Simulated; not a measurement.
# GdAg (CsCl type): zero-pressure volume and bulk modulus with rPW86-PBE + rVV10

One table from this session's results is given with a row withheld; the runs are named, their logs left out.

Method: DFT rPW86-PBE + rVV10 with U = 6 eV on Gd 4f, scalar-relativistic, plane waves, PAW.

1 further run of the same task is left out (set aside as unsound or not needed).

### Starting point

Symmetry: Pm-3m, No. 221, cubic system. The conventional cell has a = 3.660 Å, b = 3.660 Å, c = 3.660 Å, α = 90.00°, β = 90.00°, γ = 90.00°. Gd (site symmetry m-3m) is surrounded by 8 Ag at 3.17 Å. Ag (site symmetry m-3m) has 8 Gd at 3.17 Å as nearest neighbours.

As a file:

```
CELL_PARAMETERS angstrom
3.66000 0.00000 0.00000
0.00000 3.66000 0.00000
0.00000 0.00000 3.66000
ATOMIC_POSITIONS crystal
Gd 0.00000 0.00000 0.00000
Ag 0.50000 0.50000 0.50000
```

At PBE+U (U_eff = 6 eV on Gd 4f), an earlier run found 1.19 GPa for this cell of 24.514 Å³/atom (8×8×8 mesh), no gap, moments in the atoms' spheres Gd 7.14 μB.

The first run:

Contents of input.yaml:

```yaml
crystal:
  lattice:
    - [3.6599976112, 0.0, 0.0]
    - [0.0, 3.6599976112, 0.0]
    - [0.0, 0.0, 3.6599976112]
  atoms:
    - { symbol: Gd, position: [0.0, 0.0, 0.0], spin: 7.86 }
    - { symbol: Ag, position: [0.5, 0.5, 0.5] }
basis:
  ecutwfc: 420
  ecutrho_ratio: 4
kpoints:
  mp_grid: { grid: [8, 8, 8] }
hamiltonian:
  xc: { exchange: rpw86, correlation: pbe }
  dispersion: rvv10
  hubbard: { sites: [{ species: Gd, l: f, u_eff: 6.0 }] }
scf:
  occupations: { method: gaussian, width: 0.05 }
  lower_state_search: "off"
output:
  forces: true
  stress: true
  eigenvalues: true
  populations: true
  hubbard: { sites: [{ species: Gd, l: f }] }
magnetization:
  spin_polarized: true
checkpoint:
  read: start.run
  write: ck
  compress: false
  write_wavefunctions: false
  write_every: 100000
```

start.run holds the state of a PBE+U run on this cell.

The run is started by

```
> dft run input.yaml --threads 4 --pin off --max-ram 6144MiB --backend cpu --events-out ev --progress --plain --runs-dir out
```

Steps of the session up to this table: At the given cell; Stepping to 24.741 Å³/atom; Stepping to 25.022 Å³/atom; Volume × 0.98 of the new zero; Volume × 1.02 of the new zero; Volume × 0.96 of the new zero; Volume × 1.04 of the new zero.

One of the session's tables, all rows but one given; the rest of the session is left out.

It belongs to the step «Energy and pressure against volume». 

| volume (Å³/atom) | energy (meV/atom) | pressure (GPa) |
| --- | --- | --- |
| 24.021 | 8.74 | 2.90 |
| 24.521 | 2.10 | 1.37 |
| 25.022 | 0.00 | 0.00 |
| 25.522 | ? | ? |
| 26.023 | 7.59 | -2.35 |

**Question.** Estimate the row for volume (Å³/atom) = 25.522.

Worked estimate for «energy (meV/atom)». A straight line through the neighbours (25.022, 0.00) and (26.023, 7.59) gives 0.00 + (7.59 − 0.00) × (25.522 − 25.022) / (26.023 − 25.022) = 3.79; a parabola fitted to 3 rows on both sides gives 1.83.

As computed: energy (meV/atom): 1.96; pressure (GPa): -1.24. In «energy (meV/atom)» the line misses by +1.83 and the parabola by -0.13.

Caveats from the session: Warnings in the runs' records: filled band counts differ across k points.

Run times: 8 of the runs behind this (inputs of 2 atoms) took 2.8 to 4.2 s of wall time each (median 3.7 s), on 4 threads of Arm Neoverse V1. Among them: PBE+U single point, 3 s. The hosts were shared, so the times are rough. The program was a development build.
